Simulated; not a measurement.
Computed with DFT PBE, scalar-relativistic, plane waves, PAW. Settings: cutoff 420 eV, Γ-centred meshes spaced at most about 0.3 Å⁻¹, and about 0.25 Å⁻¹ or finer for metals (2π included), Gaussian smearing. Spin is collinear in cells that carry moments; the others ran without spin or lost their moments.

Each guess is relaxed in cell and atoms at zero pressure, on a coarse mesh first where it starts far from rest and then on a converged one. The steps can't lower the symmetry of the start, but it can rise. Energies are static (0 K, no zero-point motion).

Two unrelaxed guesses for Sc4Mo:

A.

Space group Pm-3m (No. 221). a = 4.508 Å, b = 4.508 Å, c = 4.508 Å, α = 90.00°, β = 90.00°, γ = 90.00°
| atom | site | symmetry | x | y | z |
| --- | --- | --- | --- | --- | --- |
| Sc | 3d | 4/mm.m | 0.5000 | 0.0000 | 0.0000 |
| Sc | 1b | m-3m | 0.5000 | 0.5000 | 0.5000 |
| Mo | 1a | m-3m | 0.0000 | 0.0000 | 0.0000 |

B.

Space group P6/mmm (No. 191). a = 4.911 Å, b = 4.911 Å, c = 5.346 Å, α = 90.00°, β = 90.00°, γ = 120.00°
| atom | site | symmetry | x | y | z |
| --- | --- | --- | --- | --- | --- |
| Sc | 2d | -6m2 | 0.3333 | 0.6667 | 0.5000 |
| Sc | 2c | -6m2 | 0.3333 | 0.6667 | 0.0000 |
| Mo | 1b | 6/mmm | 0.0000 | 0.0000 | 0.5000 |

Question: Which guess leads to the lower structure, and by how much?

Answer: A ends lower, by 0.51 eV/atom. A: Pm-3m at 18.3 Å³/atom → Pm-3m at 25.7 Å³/atom; B: P6/mmm at 22.3 Å³/atom → P6/mmm at 24.0 Å³/atom. Counting all near atoms (those within 1.25 times the shortest distance at each site; a plus sign parts nearer from farther groups; a slash parts the counts of unlike sites), the end of A has Sc 2/12+8, Mo 6 and the end of B has Sc 5/8, Mo 6. End of A. Conventional cell: a = 5.045 Å. Sc on a site of symmetry 4/mmm has 2 Mo at 2.52 Å and 12 Sc at 3.57 Å; Sc on a site of symmetry m-3m has 12 Sc at 3.57 Å; Mo has 6 Sc at 2.52 Å. End of B. Conventional cell: a = 4.911 Å, c = 5.745 Å. Sc on its first site has 5 Sc at 2.84–2.87 Å and 3 Mo at 2.84 Å; Sc on its second site has 5 Sc at 2.84–2.87 Å; around Mo lie 6 Sc at 2.84 Å.

Cells without such a test can be saddle points. Shaken at random and relaxed again, the end of A came back. Neither end is the lowest form computed: that has space group P-3m1 (No. 164) and lies 221 meV/atom below the better end. Even the lowest of the cells shown lies +0.41 eV/atom against the elements. Another magnetic order may lie lower. Some structure types and database cells were kept out of the candidates from the start, so a known form may be missing.
